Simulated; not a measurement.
Computed with DFT PBE, scalar-relativistic, plane waves, PAW. Settings: cutoff 420 eV, Γ-centred meshes spaced at most about 0.3 Å⁻¹, and about 0.25 Å⁻¹ or finer for metals (2π included), Gaussian smearing. No spin polarisation.

All energies are static (0 K, no zero-point motion).

**Question.** Order these relaxed structures of Sr4LiS2 by energy, lowest first, with the energy over the lowest of them.
A.

Space group P3m1 (No. 156). a = 4.304 Å, b = 4.304 Å, c = 17.760 Å, α = 90.00°, β = 90.00°, γ = 120.00°
| atom | site | symmetry | x | y | z |
| --- | --- | --- | --- | --- | --- |
| Li | 1a | 3m. | 0.0000 | 0.0000 | 0.6550 |
| Sr | 1b | 3m. | 0.3333 | 0.6667 | 0.8132 |
| Sr | 1b | 3m. | 0.3333 | 0.6667 | 0.2625 |
| Sr | 1a | 3m. | 0.0000 | 0.0000 | 0.4541 |
| Sr | 1a | 3m. | 0.0000 | 0.0000 | 0.0277 |
| S | 1c | 3m. | 0.6667 | 0.3333 | 0.3497 |
| S | 1b | 3m. | 0.3333 | 0.6667 | 0.1059 |

B.

Space group Pmmm (No. 47). a = 4.422 Å, b = 5.993 Å, c = 9.836 Å, α = 90.00°, β = 90.00°, γ = 90.00°
| atom | site | symmetry | x | y | z |
| --- | --- | --- | --- | --- | --- |
| Li | 1g | mmm | 0.0000 | 0.5000 | 0.5000 |
| Sr | 1a | mmm | 0.0000 | 0.0000 | 0.0000 |
| Sr | 1c | mmm | 0.0000 | 0.0000 | 0.5000 |
| Sr | 2t | mm2 | 0.5000 | 0.5000 | 0.7892 |
| S | 1e | mmm | 0.0000 | 0.5000 | 0.0000 |
| S | 1h | mmm | 0.5000 | 0.5000 | 0.5000 |

C.

Space group R-3m:H (No. 166). a = 9.783 Å, b = 9.783 Å, c = 10.696 Å, α = 90.00°, β = 90.00°, γ = 120.00°
```
atom  site  symmetry       x       y       z
  Li    3b       -3m  0.0000  0.0000  0.5000
  Sr    9e      .2/m  0.1667  0.3333  0.3333
  Sr    3a       -3m  0.0000  0.0000  0.0000
   S    6c        3m  0.0000  0.0000  0.7265
```

**Answer.** A (0 meV/atom), B (40 meV/atom), C (53 meV/atom). Counting Li or Sr atoms around S (for each partner element, those within 1.25 times its shortest distance or 1.15 times the sum of covalent radii, where it is the nearest in units of that sum or under 1.3; a slash parts the counts of unlike sites): A has S 4/6; B has S 4/6; C has S 5. All come from invented guesses. The lowest form computed isn't among them: it has space group R3m (No. 160), 36.1 Å³/atom and lies 181 meV/atom below the best shown.

The k mesh leaves some 4 meV/atom of noise in the energy of each metallic cell. In P3m1, Pmmm, R-3m an odd number of electrons in the primitive cell allows no gap without spin; a larger cell or a magnetic state could open one. A magnetic state wasn't ruled out in cells without spin, among them P3m1, Pmmm, R-3m. Cells relaxed within their symmetry can be saddle points. Some candidate types were left out of the draw beforehand, so a known form may be missing.
